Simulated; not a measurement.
The calculation used an electronic-structure code, DFT PBE, scalar-relativistic, plane waves, PAW. All cells share a 420 eV cutoff and Γ-centred k meshes spaced at most about 0.3 Å⁻¹ (about 0.25 or finer for metals, 2π included). Spin is collinear.

Each guess is relaxed in cell and atoms at zero pressure, on a coarse mesh first where it starts far from rest and then on a converged one. The steps can't lower the symmetry of the start, but it can rise. Energies are static (0 K, no zero-point motion).

Two unrelaxed guesses for Al₂CrN₃:

A. (collinear spin from parallel moments)

```xyz
6
Lattice="3.2640 0.0000 0.0000 -1.6320 2.8267 0.0000 0.0000 0.0000 7.9951" Properties=species:S:1:pos:R:3 pbc="T T T"
Al    0.0000    0.0000    0.0000
Al    0.0000    1.8845    5.3301
Cr    1.6320    0.9422    2.6650
N     0.0000    1.8845    7.3289
N     1.6320    0.9422    4.6638
N     0.0000    0.0000    1.9988
```

B. (collinear spin from parallel moments)

```xyz
6
Lattice="3.2640 0.0000 0.0000 -1.6320 2.8267 0.0000 0.0000 0.0000 7.9951" Properties=species:S:1:pos:R:3 pbc="T T T"
Al    0.0000    1.8845    1.3325
Al    1.6320    0.9422    6.6625
Cr    0.0000    0.0000    3.9975
N     1.6320    0.9422    2.6650
N     0.0000    1.8845    5.3301
N     0.0000    0.0000    0.0000
```

Question: Do they relax into the same structure? If not, which is lower?

Answer: No. A ends lower, by 53 meV/atom. A: P3m1 at 12.3 Å³/atom → P3m1 at 10.8 Å³/atom; B: P-3m1 at 12.3 Å³/atom → P-3m1 at 8.7 Å³/atom. Counting N atoms around Al and Cr (those within 1.25 times the shortest such distance or 1.15 times the sum of covalent radii), the end of A has Al 4, Cr 4 and the end of B has Al 6, Cr 6. End of A. Conventional cell: a = 3.109 Å, c = 7.713 Å. Al on its first site has 4 N at 1.90–1.93 Å; Cr has 4 N at 1.92–1.97 Å; N on its first site is surrounded by 4 Al at 1.90–1.93 Å; 3 more sites not described. End of B. Conventional cell: a = 2.910 Å, c = 7.129 Å. Around Al lie 6 N at 2.03–2.05 Å; Cr has 6 N at 2.09 Å; N on a site of symmetry 3m is surrounded by 3 Al at 2.03 Å and 3 Cr at 2.09 Å; 1 more site not described.

Ends held by symmetry can be saddle points. Another magnetic order may lie lower.
